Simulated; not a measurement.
What settings do to one calculation: F started on a S site in spinel CdIn2S4, 14 atoms, charge +1

unnamed code (PAW, plane waves), atoms fixed. The base input:

```yaml
crystal:
  lattice:
    - [0.000000, 5.424743, 5.424743]
    - [5.424743, 0.000000, 5.424743]
    - [5.424743, 5.424743, 0.000000]
  atoms:
    - { symbol: Cd, position: [0.133913, 0.116274, 0.104283] }
    - { symbol: Cd, position: [0.857428, 0.879763, 0.904542] }
    - { symbol: In, position: [0.499614, 0.498412, 0.493997] }
    - { symbol: In, position: [0.521928, 0.482156, 0.981759] }
    - { symbol: In, position: [0.509094, 0.986065, 0.483317] }
    - { symbol: In, position: [0.002463, 0.504270, 0.501728] }
    - { symbol: S, position: [0.262143, 0.223910, 0.279945] }
    - { symbol: S, position: [0.246230, 0.724684, 0.254211] }
    - { symbol: S, position: [0.717463, 0.251624, 0.261217] }
    - { symbol: S, position: [0.746353, 0.741820, 0.272830] }
    - { symbol: S, position: [0.739868, 0.736770, 0.748964] }
    - { symbol: S, position: [0.748009, 0.286929, 0.731695] }
    - { symbol: S, position: [0.282020, 0.730280, 0.746035] }
    - { symbol: F, position: [0.244118, 0.259978, 0.720056] }
kpoints:
  mp_grid: { grid: [2, 2, 2], shift: [0.5, 0.5, 0.5] }
hamiltonian:
  xc: pbesol
total_charge: 1
scf:
  occupations: { method: fermi_dirac, width: 0.01 }
output:
  forces: true
  eigenvalues: true
  populations: true
  charged_corrections: { epsilon: 17 }
```

Command:

```sh
dft run in.yaml --threads 8 --pin off --max-ram 13300MiB --runs-dir r --events-out ev --progress --plain
```

It converged in 9 iterations and 2.4 s of wall time on 8 threads of a Platinum 8375C processor, on a host shared with other runs; peak host memory 0.91 GiB; largest force component 1.44 eV/Å. The cutoff was the default, 420 eV. The base isn't a converged reference: it has few k points, and its atoms are unrelaxed. Each run below changes the keys shown and caps the iterations.

```csv
run,changed,ending,iterations,free energy less the base (meV per atom),rms change of forces (eV/Å),change of pressure (GPa),"wall time (s, shared host)"
1,"dr2_threshold 0.0001, max_iter 70, total_charge 3",converged,11,other zero,0.260,–,3 CPU
2,"xc_grid 1 (2 is the default), mixing algorithm linear, width 0.5 eV, max_iter 100",refused,–,–,–,–,–
3,"mixing algorithm broyden, n_extra_bands 1, max_iter 60",converged,10,0.0,0.000,–,1.9 CPU
4,"mixing beta 0.2, max_iter 90",converged,10,0.0,0.000,–,2 CPU
5,"dr2_threshold 0.001, n_extra_bands 4, width 0.03 eV, max_iter 50",converged,6,0.0,0.001,–,1.8 CPU
6,"width 0.1 eV, max_iter 14",converged,9,0.0,0.001,–,2 CPU
```

«Other zero»: another functional, charge or dispersion term moves the zero of energy, so the difference says nothing of accuracy.

Q: Which changes leave the result alone, and which of the same physical model moves the forces most?

A: The forces move by under 0.002 eV/Å in runs 3, 4, 5, 6. Among the runs with the same functional, charge and dispersion term, none moves them by over 0.01 eV/Å.

Q: Why did some runs give no result?

A: - run 2: YAML parse error: error: line 30 column 24: unknown variant `linear`, expected one of auto, anderson, broyden, msr1

Hardware used for the timed runs behind this: 8 threads of Intel Xeon Platinum 8375C. The machines were shared, and the program was a development build.
